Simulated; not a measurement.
## LaSi2 in the ThSi2-type structure

Level of theory: DFT, r²SCAN, scalar-relativistic, no spin polarisation; plane waves to 500 eV with PAW datasets, 10×10×10 k-mesh, Gaussian smearing of 0.05 eV. The datasets are the program's generated set soft_2.

```cif
data_structure
_symmetry_space_group_name_H-M 'I4_1/amd:1'
_symmetry_Int_Tables_number 141
_cell_length_a 4.3676
_cell_length_b 4.3676
_cell_length_c 13.7345
_cell_angle_alpha 90.000
_cell_angle_beta 90.000
_cell_angle_gamma 90.000
_cell_volume 262.00
loop_
_atom_site_label
_atom_site_type_symbol
_atom_site_symmetry_multiplicity
_atom_site_Wyckoff_symbol
_atom_site_fract_x
_atom_site_fract_y
_atom_site_fract_z
_atom_site_occupancy
La1 La 4 a 0.00000 0.00000 0.00000 1
Si1 Si 8 e 0.00000 0.00000 0.41493 1
```

The compound is reported in the structure type of the start.

The cell is relaxed to zero pressure at this level.

The run used a cell of 6 atoms; the mesh refers to it.

| Quantity | Value |
| --- | --- |
| Volume | 21.83 Å³/atom |
| Band gap | zero (metallic) |
| Density of states at the Fermi level | 0.46 states/(eV·atom) |
| Bader charges | La 1.43; Si -0.71 e |
| f electrons (orthogonalised atomic orbitals) | La 0.21 |
| Bulk modulus (Birch–Murnaghan) | 79 GPa |

Problem. Fill in the formation energy from the elements (0 K, uncorrected) (r²SCAN).

Solution. -0.70 eV/atom.

**What was measured.** From a printed reference work, data compilation, original work of 1971, for a bulk crystal of LaSi2: lattice constant a 4.322 Å; lattice constant c 13.86 Å.

**Against experiment.** Measured lattice constant a of LaSi2: 4.322 Å (a printed reference work, data compilation, original work of 1971). This calculation gives 4.368 Å (+1.1 %). Against the measured lattice constant c of LaSi2, 13.86 Å (a printed reference work, data compilation, original work of 1971), the calculated 13.735 Å is off by -0.9 %. The calculation is for a static lattice, without zero-point motion or thermal expansion.

These numbers lack spin–orbit coupling.

Wall-clock times with 6 atoms in the input, where recorded: r2SCAN fixed-volume relaxation (5 runs), 65 to 81 s each; r2SCAN single point, 97 s. They ran on 4 threads of AMD EPYC 7R43 (Zen 3). Launch command: `dft run input.yaml --threads 4 --pin off --max-ram 8192MiB --backend cpu --events-out ev --progress --plain --runs-dir out`. The times give a sense of scale, and aren't a controlled comparison. The hosts were shared with other jobs. The program was a development build.
